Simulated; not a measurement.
**HfHCl$_{3}$ (Pc) at 2 levels of theory**

One geometry, relaxed with PBE; plane waves with PAW potentials, scalar-relativistic. No spin polarisation. Gaps are the least over mesh and band path; pressure is positive in compression.

```
CELL_PARAMETERS angstrom
7.38966 0.00000 0.12287
0.00000 8.26446 0.00000
-1.89945 0.00000 5.79871
ATOMIC_POSITIONS crystal
Hf 0.98450 0.88859 0.75246
Hf 0.98450 0.11141 0.25246
H 0.06812 0.93448 0.07822
H 0.06812 0.06552 0.57822
Cl 0.29027 0.79673 0.79743
Cl 0.82155 0.65552 0.79531
Cl 0.78556 0.88159 0.32658
Cl 0.29027 0.20327 0.29743
Cl 0.82155 0.34448 0.29531
Cl 0.78556 0.11841 0.82658
```

| level | cutoff (eV) | k mesh | gap (eV) | pressure (GPa) |
| --- | --- | --- | --- | --- |
| PBE | 420 | 4×4×4 | 3.80 | 0.0 |

What comes out on the same cell with r2SCAN?

```
 level  cutoff (eV)  k mesh  gap (eV)  pressure (GPa)
r2SCAN          500   4×4×4      4.22            -0.7
```

Spin-orbit coupling matters for the bands of heavy elements and is left out. The cell holds layers, chains or molecules and no dispersion correction was added, so their binding is poorly described.

The cell was found from a proposed guess, not taken from experiment.

Wall time of the runs with 10 atoms in the input, where recorded: PBE cell relaxation (2 runs), 66 to 75 s each; PBE single point, 5 min; r2SCAN single point, 7.6 min. They ran on one thread of Intel Xeon 6975P-C (Granite Rapids). Each time covers all that its run computed. The hosts were shared, so the times are rough. The program was a development build.
